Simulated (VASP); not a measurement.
# NbSi (I4_1/amd) in VASP: single point with r2SCAN

Aim: the single point of NbSi with r2SCAN.

Everything below comes from runs of VASP 6.6.1. Logs are shortened: lines on timing, memory, paths and dates and some standing lists are left out, and cuts for length are marked.

## (1) The crystal as given

Symmetry: I4_1/amd, No. 141, tetragonal system. The conventional cell has a = 3.227 Å, b = 3.227 Å, c = 11.037 Å, α = 90.00°, β = 90.00°, γ = 90.00°. Nb (site symmetry -4m2) has 4 Si at 2.28 Å as nearest neighbours. Si (site symmetry -4m2) has 4 Nb at 2.28 Å as nearest neighbours.

The cell was built by a generator and needn't be a form met in nature.

## (2) Single point, r2SCAN

POSCAR reads:

```
NbSi
1.0
    0.0000000000      3.2267317500      0.0000000000
    3.2267317500      0.0000000000      0.0000000000
    1.6133658800      1.6133658800     -5.5183899000
Nb Si
2 2
Direct
    0.0000000000      0.0000000000      0.0000000000
    0.7500000000      0.2500000000      0.5000000000
    0.5000000000      0.5000000000      0.0000000000
    0.2500000000      0.7500000000      0.5000000000
```

INCAR.step1 reads:

```
SYSTEM = NbSi
PREC     = Accurate       ! precision mode
ENCUT    = 520            ! plane-wave cutoff, eV
ISMEAR   = -1             ! smearing method
SIGMA    = 0.1            ! smearing width, eV
LREAL    = .False.        ! projectors in reciprocal space
LASPH    = .True.         ! aspherical terms in the spheres
NELM     = 100            ! most SCF steps
NBANDS   = 25             ! bands
GGA      = PE             ! functional
ALGO     = Normal         ! electronic algorithm
EDIFF    = 1E-4           ! SCF threshold, eV
LWAVE    = .True.         ! write WAVECAR
LCHARG   = .False.        ! write CHGCAR
```

INCAR.step2 reads:

```
SYSTEM = NbSi
PREC     = Accurate       ! precision mode
ENCUT    = 520            ! plane-wave cutoff, eV
EDIFF    = 1E-6           ! SCF threshold, eV
ISMEAR   = -1             ! smearing method
SIGMA    = 0.1            ! smearing width, eV
LREAL    = .False.        ! projectors in reciprocal space
LASPH    = .True.         ! aspherical terms in the spheres
NELM     = 100            ! most SCF steps
ALGO     = Normal         ! electronic algorithm
ISIF     = 2              ! what is computed and relaxed
LWAVE    = .False.        ! write WAVECAR
LCHARG   = .False.        ! write CHGCAR
METAGGA  = R2SCAN         ! meta-GGA
LMIXTAU  = .True.       
NBANDS   = 25             ! bands
ISTART   = 1
```

KPOINTS reads:

```
regular mesh
0
Gamma
  11 11 11
  0 0 0
```

Potentials or basis: VASP PAW PBE potentials, release 64 (Nb_sv, Si).

Run with:

```sh
> cat potpaw_PBE.64/Nb_sv/POTCAR potpaw_PBE.64/Si/POTCAR > POTCAR
> cp INCAR.step1 INCAR
> mpirun -np 1 vasp_std > vasp.out
> cp INCAR.step2 INCAR
> mpirun -np 1 vasp_std > vasp.out
```

OUTCAR:

```text
SYSTEM = NbSi
   PREC = Accurate
   ENCUT = 520
   EDIFF = 1E-6
   ISMEAR = -1
   LREAL = .False.
   LASPH = .True.
   NELM = 100
   ISIF = 2
   METAGGA = R2SCAN
   ISTART = 1

 ion  position               nearest neighbor table
   1  0.000  0.000  0.000-   3 2.28   3 2.28   3 2.28   3 2.28
   2  0.750  0.250  0.500-   4 2.28   4 2.28   4 2.28   4 2.28
   3  0.500  0.500  0.000-   1 2.28   1 2.28   1 2.28   1 2.28
   4  0.250  0.750  0.500-   2 2.28   2 2.28   2 2.28   2 2.28

  LATTYP: Found a body centered tetragonal cell.
 ALAT       =     3.2267317500
 C/A-ratio  =     3.4204206160

  Lattice vectors:

 A1 = (  -1.6133658800,   1.6133658700,   5.5183899000)
 A2 = (   1.6133658700,  -1.6133658800,   5.5183899000)
 A3 = (   1.6133658800,   1.6133658800,  -5.5183899000)

Analysis of symmetry for initial positions (statically):
=====================================================================
 Subroutine PRICEL returns:
 Original cell was already a primitive cell.

 Routine SETGRP: Setting up the symmetry group for a
 body centered tetragonal supercell.

 Subroutine GETGRP returns: Found 16 space group operations
 (whereof  8 operations were pure point group operations)
 out of a pool of 16 trial point group operations.

The static configuration has the point symmetry D_2d.
 The point group associated with its full space group is D_4h.

Analysis of symmetry for dynamics (positions and initial velocities):
=====================================================================
 Subroutine PRICEL returns:
 Original cell was already a primitive cell.

 Routine SETGRP: Setting up the symmetry group for a
 body centered tetragonal supercell.

 Subroutine GETGRP returns: Found 16 space group operations
 (whereof  8 operations were pure point group operations)
 out of a pool of 16 trial point group operations.

The dynamic configuration has the point symmetry D_2d.
 The point group associated with its full space group is D_4h.

 Subroutine INISYM returns: Found 16 space group operations
 (whereof  8 operations are pure point group operations),
 and found     1 'primitive' translations

----------------------------------------------------------------------------------------

                                     Primitive cell
[... 85 lines left out ...]
 SYSTEM =  NbSi
   PREC   = accura    normal or accurate (medium, high low for compatibility)
   ISTART =      1    job   : 0-new  1-cont  2-samecut
   ICHARG =      0    charge: 1-file 2-atom 10-const
   ISPIN  =      1    spin polarized calculation?
   LNONCOLLINEAR =      F non collinear calculations
   LSORBIT =      F    spin-orbit coupling
   LASPH  =      T    aspherical Exc in radial PAW
   ENCUT  =  520.0 eV  38.22 Ry    6.18 a.u.   6.00  6.00 11.10*2*pi/ulx,y,z
   NELM   =    100;   NELMIN=  2; NELMDL=  0     # of ELM steps
   EDIFF  = 0.1E-05   stopping-criterion for ELM
   LREAL  =      F    real-space projection
   EDIFFG = 0.1E-04   stopping-criterion for IOM
   NSW    =      0    number of steps for IOM
   IBRION =     -1    ionic relax: 0-MD 1-quasi-New 2-CG
   NFREE  =      0    steps in history (QN), initial steepest desc. (CG)
   ISIF   =      2    stress and relaxation
   ISYM   =      2    0-nonsym 1-usesym 2-fastsym
   POTIM  = 0.5000    time-step for ionic-motion
   TEBEG  =    0.0;   TEEND  =   0.0 temperature during run
   PSTRESS=    0.0 pullay stress
   NELECT =      34.0000    total number of electrons
   NUPDOWN=      -1.0000    fix difference up-down
   EMIN   =  10.00;   EMAX   =-10.00  energy-range for DOS
   EFERMI =   0.00;   METHOD = LEGACY
   ISMEAR =    -1;   SIGMA  =   0.10  broadening in eV -4-tet -1-fermi 0-gaus
   EFERMI_NEDOS =   21; number of points for ismear=-14 and -15
   IALGO  =     38    algorithm
   IMIX   =      4    mixing-type and parameters
     AMIX     =   0.40;   BMIX     =  1.00
     AMIX_MAG =   1.60;   BMIX_MAG =  1.00
  volume/ion in A,a.u.               =      14.36        96.93
  Fermi-wavevector in a.u.,A,eV,Ry     =   1.374427  2.597291 25.702090  1.889050
  Thomas-Fermi vector in A             =   2.499855
   LORBIT       =      0    0 simple, 1 ext, 2 COOP (PROOUT), +10 PAW based schemes
   METAGGA = R2SCAN    functional components
   LHFCALC =     F    Hartree Fock is set to
   AEXX    =    0.0000 exact exchange contribution
   IVDW    =     0    specifies the selected vdW correction
   LEPSILON=     F    determine dielectric tensor
   LRPA    =     F    only Hartree local field effects (RPA)
 non-spin polarized calculation
  energy-cutoff  :      520.00
  volume of cell :       57.46
 maximum number of plane-waves:      1568
   NGX = 11   NGY = 11   NGZ = 23

 number of electron      33.9999999 magnetization

 Free energy of the ion-electron system (eV)
  ---------------------------------------------------
  ext. energy  EPLUGINS =         0.00000000
  ---------------------------------------------------
  free energy    TOTEN  =       -64.60698605 eV

  energy without entropy =      -64.51298188  energy(sigma->0) =      -64.55998396

 E-fermi :  11.8355     XC(G=0): -13.3365

 val. band max:       11.8323452943   @ k =  -0.0909  -0.0909   0.2727
 cond. band min:      11.8366542075   @ k =  -0.1818  -0.2727   0.2727
 fundamental gap:      0.0043089132
 Fermi energy:        11.8354753299

 k-point     1 :       0.0000    0.0000    0.0000
  band No.  band energies     occupation
      1     -43.9709      2.00000
      2     -43.9036      2.00000
      3     -19.6806      2.00000
      4     -19.4149      2.00000
      5     -19.4149      2.00000
      6     -19.3855      2.00000
[... 661 lines left out ...]
     24      17.9872      0.00000
     25      18.0565      0.00000

 [... further k-points ...]
[... 5 lines left out ...]
  --------------------------------------------------------------------------------------
  -------------------------------------------------------------------------------------
  Total       29.0916592     29.0916592     -0.0412705      0.0000000      0.0000000      0.0000000
  in kB      811.2243277    811.2243277     -1.1508330      0.0000000      0.0000000      0.0000000
  external PRESSURE =     540.4326075 kB  Pullay stress =       0.0000000 kB

 VOLUME and BASIS-vectors are now :
 -----------------------------------------------------------------------------
  energy-cutoff  :      520.00
  volume of cell :       57.46
      direct lattice vectors                 reciprocal lattice vectors
     0.000000000  3.226731750  0.000000000     0.000000000  0.309911104  0.090606139
     3.226731750  0.000000000  0.000000000     0.309911104  0.000000000  0.090606139
     1.613365880  1.613365880 -5.518389900     0.000000000  0.000000000 -0.181212277

 POSITION                                       TOTAL-FORCE (eV/Angst)
 -----------------------------------------------------------------------------------
      0.00000      0.00000      0.00000        -0.000000     -0.000000      0.000000
      1.61337      3.22673     -2.75919        -0.000000     -0.000000      0.000000
      1.61337      1.61337      0.00000         0.000000      0.000000      0.000000
      3.22673      1.61337     -2.75919        -0.000000     -0.000000      0.000000
 -----------------------------------------------------------------------------------
    total drift:                                0.000000      0.000000      0.000000

  FREE ENERGIE OF THE ION-ELECTRON SYSTEM (eV)
  ---------------------------------------------------
  free  energy   TOTEN  =       -64.6069860459 eV

  energy  without entropy=      -64.5129818790  energy(sigma->0) =      -64.55998396
```

Run time: 5.6 min. Hardware: 1 thread of Intel Xeon Platinum 8259CL at 2.50GHz (Skylake/Cascade Lake), shared host; peak memory 0.28 GiB.

What came out:

| Item | Value |
| --- | --- |
| Free energy | -64.6070 eV |
| Pressure | 54.0 GPa |
| Band gap on the k mesh | none (metal or under the smearing width) |

Stress tensor (GPa, compression positive):
```
81.12  0.00  0.00
 0.00 81.12  0.00
 0.00  0.00 -0.12
```

Caveat: the pressure on the cell as given is tens of GPa; the PAW data sets were made with another functional, which shifts forces and pressure a little.
